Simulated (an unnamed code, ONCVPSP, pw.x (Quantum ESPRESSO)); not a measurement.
**What a changed setting does to a pw.x run (bcc Tl)**

Potential: optimised norm-conserving Vanderbilt (ONCV), ONCVPSP 4.0.1.1 (patched build), PBEsol; core [Xe] 4f14, reference 5d10 6s2 6p1; waves: 6s: rc 2.10 bohr, ncon 3, nbas 6, qcut 3.2 1/bohr, 2 projectors, debl 2.1 Ha; 6p: rc 2.95 bohr, ncon 4, nbas 7, qcut 2.3 1/bohr, 3 projectors, debl 1.05 Ha; 5d: rc 1.50 bohr, ncon 4, nbas 9, qcut 10.6 1/bohr, 2 projectors, debl 1.5 Ha; f scattering state at 0.09 Ha: rc 3.15 bohr, ncon 4, nbas 8, qcut 4 1/bohr, 1 projector; local part: polynomial inside 1.40 bohr (lpopt 4, dvloc0 4 Ha); core correction: none.

The reference run (k-mesh 12³, cutoffs 65/260 Ry, Fermi–Dirac 0.01 Ry, mixing_beta 0.4, conv_thr 1e-9, no spin) gives -0.26 GPa at 28.851 Å³/atom, where all-electron LAPW gives -0.24 GPa. This run, with its own iteration cap, changes k-mesh points per axis to 1, a wrong or extreme entry chosen on purpose.

```
&control
  calculation='scf', prefix='x', pseudo_dir='./', outdir='./tmp', tstress=.true., disk_io='none'
/
&system
  ibrav=0, nat=1, ntyp=1, ecutwfc=65, ecutrho=260, nbnd=14,
  occupations='smearing', smearing='fd', degauss=0.01
/
&electrons
  conv_thr=1e-09, mixing_beta=0.4, electron_maxstep=70
/
ATOMIC_SPECIES
Tl 1.0 Tl.UPF
CELL_PARAMETERS angstrom
  -1.93211791 1.93211791 1.93211791
  1.93211791 -1.93211791 1.93211791
  1.93211791 1.93211791 -1.93211791
ATOMIC_POSITIONS crystal
Tl 0.0000 0.0000 0.0000
K_POINTS automatic
1 1 1 0 0 0
```

```bash
pw.x < Tl.scf.in > Tl.scf.out
```

**Question.** How does the run end?

**Answer.** It converges in 7 iterations; the free energy moves by +2.74 eV/atom and the pressure by +6.46 GPa. The result is not a property of the crystal.

```
Message from routine setup:
     using ibrav=0 with symmetry is DISCOURAGED, use correct ibrav instead
     lattice parameter (alat)  =       6.3240  a.u.
     unit-cell volume          =     194.6962 (a.u.)^3
     number of electrons       =        13.00
     number of Kohn-Sham states=           14
     kinetic-energy cutoff     =      65.0000  Ry
     charge density cutoff     =     260.0000  Ry
     scf convergence threshold =      1.0E-09
     Exchange-correlation= PBESOL
     number of k points=     1  Fermi-Dirac smearing, width (Ry)=  0.0100
     iteration #  1     ecut=    65.00 Ry     beta= 0.40
     total energy              =    -100.21512722 Ry
     estimated scf accuracy    <       0.00867226 Ry
     iteration #  2     ecut=    65.00 Ry     beta= 0.40
     total energy              =    -100.21634380 Ry
     estimated scf accuracy    <       0.00091661 Ry
     iteration #  3     ecut=    65.00 Ry     beta= 0.40
     total energy              =    -100.21670010 Ry
     estimated scf accuracy    <       0.00012091 Ry
     iteration #  4     ecut=    65.00 Ry     beta= 0.40
     total energy              =    -100.21672296 Ry
     estimated scf accuracy    <       0.00000100 Ry
     iteration #  5     ecut=    65.00 Ry     beta= 0.40
     total energy              =    -100.21672349 Ry
     estimated scf accuracy    <       0.00000020 Ry
     iteration #  6     ecut=    65.00 Ry     beta= 0.40
     total energy              =    -100.21672350 Ry
     estimated scf accuracy    <       0.00000005 Ry
     iteration #  7     ecut=    65.00 Ry     beta= 0.40
     the Fermi energy is    20.9595 ev
!    total energy              =    -100.21672351 Ry
     estimated scf accuracy    <          1.6E-10 Ry
     smearing contrib. (-TS)   =      -0.02703424 Ry
     The total energy is F=E-TS. E is the sum of the following terms:
     one-electron contribution =     -23.71902508 Ry
     hartree contribution      =      20.94832968 Ry
     xc contribution           =     -13.19532975 Ry
     ewald contribution        =     -84.22366411 Ry
     convergence has been achieved in   7 iterations
          total   stress  (Ry/bohr**3)                   (kbar)     P=       62.07
     Message from routine punch:
     Nothing written, as per user request (disk_io='none')
```

The run took about 0.6 s on one core of a shared host (Neoverse-V2, 32 threads, 247 GiB, load 9).

Quantum ESPRESSO was version 7.5.
